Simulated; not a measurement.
## Calculated coordination and As-75 quadrupole coupling for Zn3As2

Cell: an entry of the Crystallography Open Database (COD), its atoms then relaxed with PBE in this cell.

Space group P4_2/nmc:1 (No. 137); a = 8.3160, c = 11.7600 Å.

```csv
site,Wyckoff,site symmetry,x,y,z
Zn1,8g,.m.,0.0000,0.2273,0.1124
Zn9,8g,.m.,0.0000,0.2755,0.3856
Zn17,8g,.m.,0.0000,0.2464,0.6446
As25,4c,2mm.,0.0000,0.0000,0.2459
As29,4d,2mm.,0.0000,0.5000,0.2473
As33,8f,..2,0.2512,0.2512,0.0000
```

One atom of each set is listed.

Method: Kohn–Sham DFT, r2SCAN, plane waves and PAW, scalar-relativistic, 500 eV cutoff, Γ-centred 4×4×3 k-points, Fermi–Dirac smearing 0.05 eV.

Q(As-75) = 311.0 mb.

(1) Order the As environments from the weakest to the strongest quadrupole coupling.
A. As33: 6 Zn at 2.48–2.68 Å
B. As25: 6 Zn at 2.42–2.82 Å
C. As29: 6 Zn at 2.43–2.77 Å

## Answers

(1) A (24.0 MHz, η = 0.80), C (27.7 MHz, η = 0.82), B (34.6 MHz, η = 0.35).

Like point charges on the first shell alone (each adding as 1/d³) would give another order (As29 < As25 < As33): the covalent part of each bond and the atoms beyond the first shell count as well.

With a gap of 0.18 eV under a smearing of 0.05 eV the band edges are partly filled, so small gradients can hang on the smearing and the k-mesh.

The run behind this (40 atoms in its input) took 2 min of wall time on 4 threads of Intel Xeon Platinum 8488C (Sapphire Rapids), with a peak memory of 6.1 GiB. The command was `dft run input.yaml --threads 4 --pin off --max-ram 8192MiB --backend cpu --events-out ev --progress --plain --runs-dir out`. The host was shared with other jobs. The program was a development build.
